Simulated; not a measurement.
Theory: DFT PBE, scalar-relativistic, plane waves, PAW. All cells share a 420 eV cutoff and Γ-centred k meshes spaced at most about 0.3 Å⁻¹ (about 0.25 or finer for metals, 2π included). No spin polarisation.

All energies are static (0 K, no zero-point motion).

Compare these two cells of SiGe₄Pt, each relaxed at this level.

A. Space group I4/mmm (No. 139), tetragonal, a = 7.856 Å, c = 4.497 Å. Around Si lie 2 Pt at 2.25 Å; Ge is surrounded by 1 Pt at 2.60 Å, 1 Ge at 2.66 Å and 4 Ge at 2.93 Å; Pt is surrounded by 2 Si at 2.25 Å and 4 Ge at 2.60 Å.

B. Space group F-43m (No. 216), cubic, a = 7.686 Å. Si has 12 Ge at 3.19 Å and 4 Pt at 3.33 Å; Ge is surrounded by 6 Ge at 2.71–2.72 Å, 3 Si at 3.19 Å and 3 Pt at 3.19 Å; Pt is surrounded by 12 Ge at 3.19 Å and 4 Si at 3.33 Å.

Question: Which would you expect to be lower, and how large is the difference?

Answer: A is lower, by 277 meV/atom. A has space group I4/mmm (No. 139), 23.1 Å³/atom and no gap on its mesh; B has space group F-43m (No. 216), 18.9 Å³/atom and no gap. Counting Ge or Si atoms around Pt (for each partner element, those within 1.25 times its shortest distance or 1.15 times the sum of covalent radii, where it is the nearest in units of that sum or under 1.3; the shortest distance is added where it is long for a bond), A has Pt 6 and B has Pt 12 from 3.2 Å. The lower one is the more open, so pressure narrows the difference. Even the lower one lies +0.32 eV/atom against the reference forms of the elements (uncorrected), so neither is stable at this level. Both come from invented guesses. The lowest form computed isn't among them: it has space group I422 (No. 97), 18.1 Å³/atom and lies 187 meV/atom below the best shown.

These runs have no spin–orbit coupling, which can matter for Pt. Cells relaxed within their symmetry can be saddle points. Some candidate types were left out of the draw beforehand, so a known form may be missing.
